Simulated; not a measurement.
Computed with DFT PBE, scalar-relativistic, plane waves, PAW. All cells share a 420 eV cutoff and Γ-centred k meshes spaced at most about 0.3 Å⁻¹ (about 0.25 or finer for metals, 2π included). No spin polarisation.

These are static total energies at zero pressure.

**Question.** Which of these relaxed structures of CaSi₂N₂ is the lowest in energy?
A. Space group Cmmm (No. 65), orthorhombic, a = 3.877 Å, b = 7.764 Å, c = 7.058 Å. Ca is surrounded by 2 N at 2.23 Å; around Si lie 2 N at 1.76 Å and 3 Si at 2.38–2.45 Å; N has 2 Si at 1.76 Å and 1 Ca at 2.23 Å.
B. Space group Immm (No. 71), orthorhombic, a = 4.381 Å, b = 5.890 Å, c = 6.769 Å. Around Ca lie 4 N at 2.72 Å and 4 Si at 3.13 Å; Si has 2 N at 1.75 Å, 1 Si at 2.11 Å, 1 Si at 2.27 Å and 2 Ca at 3.13 Å; around N lie 2 Si at 1.75 Å, 1 N at 2.67 Å and 2 Ca at 2.72 Å.
C. Space group Cmmm (No. 65), orthorhombic, a = 7.043 Å, b = 7.797 Å, c = 2.720 Å. Ca is surrounded by 2 N at 2.35 Å, 2 Ca at 2.72 Å and 4 Si at 3.12 Å; around Si lie 4 N at 2.10 Å, 1 Si at 2.19 Å, 2 Si at 2.72 Å and 2 Ca at 3.12 Å; N is surrounded by 4 Si at 2.10 Å, 1 N at 2.35 Å, 1 Ca at 2.35 Å and 2 N at 2.72 Å.
D. Space group I4/mmm (No. 139), tetragonal, a = 3.535 Å, c = 11.718 Å. Ca has 8 Si at 3.35 Å, 8 N at 3.42 Å, 4 Ca at 3.54 Å and 2 Si at 3.63 Å; Si has 4 N at 1.90 Å, 4 Si at 2.87 Å, 4 Ca at 3.35 Å, 4 Si at 3.54 Å and 1 Ca at 3.63 Å; N has 4 Si at 1.90 Å, 4 N at 2.50 Å and 4 Ca at 3.42 Å.
E. Space group I4/mmm (No. 139), tetragonal, a = 6.382 Å, c = 5.589 Å. Ca has 2 N at 2.24 Å and 4 Si at 3.19 Å; Si has 2 Si at 2.79 Å, 2 Ca at 3.19 Å and 4 N at 3.24 Å; around N lie 1 N at 1.12 Å, 1 Ca at 2.24 Å and 4 Si at 3.24 Å.

**Answer.** A. The next of these, D, lies 59 meV/atom higher. A holds Si–Si nets (shortest 2.38 Å); B holds Si–Si chains (shortest 2.11 Å); C holds Si–Si pairs (shortest 2.19 Å); E holds N–N pairs as short as in free N₂ molecules (shortest 1.12 Å) (bonds between like non-metal atoms; other contacts aren't counted). All come from invented guesses.

A magnetic state wasn't ruled out in cells without spin, among them Cmmm at 21.2 Å³/atom, I4/mmm at 14.6 Å³/atom, Immm, Cmmm at 14.9 Å³/atom, I4/mmm at 22.8 Å³/atom. Cells relaxed within their symmetry can be saddle points. Some candidate types were left out of the draw beforehand, so a known form may be missing.
